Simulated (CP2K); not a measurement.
Runs of CP2K 2026.2 on NbW. It takes space group Fm-3m (No. 225, cubic). The conventional cell has a = 5.359 Å, b = 5.359 Å, c = 5.359 Å, α = 90.00°, β = 90.00°, γ = 90.00°. Nb (site symmetry m-3m) has 6 W at 2.68 Å as nearest neighbours. W (site symmetry m-3m) has 6 Nb at 2.68 Å as nearest neighbours. The cell was built by a generator and needn't be a form met in nature.

```tsv
task	level	potentials or basis	smearing	EPS_DEFAULT	hirshfeld SHAPE_FUNCTION	VORONOI_RADII	points a segment of the path (NPOINTS)	bands added on the path	gap on the mesh (eV)	pressure (GPa)
atomic charges	AM05	POTENTIAL_UZH Nb GTH-PBE-q13, W GTH-PBE-q14; TZVP-MOLOPT-PBE-GTH basis	fermi-dirac 0.05 eV	1.0E-10	GAUSSIAN	COVALENT	-	-	none	(b)
atomic charges	BLYP	POTENTIAL_UZH Nb GTH-PBE-q13, W GTH-PBE-q14; TZVP-MOLOPT-PBE-GTH basis	fermi-dirac 0.05 eV	1.0E-10	GAUSSIAN	COVALENT	-	-	none	7.5
band structure	r2SCAN	POTENTIAL_UZH Nb GTH-SCAN-q13, W GTH-SCAN-q14; TZVP-MOLOPT-SCAN-GTH basis	fermi-dirac 0.0259 eV	1.0E-9	-	-	6	4	none	(a)
atomic charges	MS2	POTENTIAL_UZH Nb GTH-PBE-q13, W GTH-PBE-q14; TZVP-MOLOPT-PBE-GTH basis	fermi-dirac 0.05 eV	1.0E-10	GAUSSIAN	COVALENT	-	-	none	-1.3
atomic charges	PBEsol	POTENTIAL_UZH Nb GTH-PBE-q13, W GTH-PBE-q14; TZVP-MOLOPT-PBE-GTH basis	fermi-dirac 0.05 eV	1.0E-10	GAUSSIAN	COVALENT	-	-	none	-5.0
```

Alike in all rows: no spin polarisation; cell as given; k mesh 9 × 9 × 9.

Task: Fill in the values left out.

Result: (a) -3.5; (b) -5.7.

Caveats: the basis of atomic orbitals isn't converged, which shifts pressures, moduli and gaps; the potentials were made for another functional, which shifts forces and pressure (some runs).

A k mesh can miss the band edges, and the runs leave out spin-orbit coupling on Nb, W.

A gap of «none» marks a metal or a gap under the smearing width.

Not every run made on this cell is shown here.

Run times: 5 timed runs behind this (inputs of 2 atoms) took 1.8 to 4.6 min of wall time each (median 2.2 min), on one thread of Arm Neoverse V1 or Intel Xeon 6975P-C (Granite Rapids). Of these: r2SCAN band structure, 4.2 min. Launch command of the longest: `OMP_NUM_THREADS=1 cp2k.psmp -i nbw_charges.inp -o nbw_charges.out`. The hosts were shared with other jobs, which can slow a run.
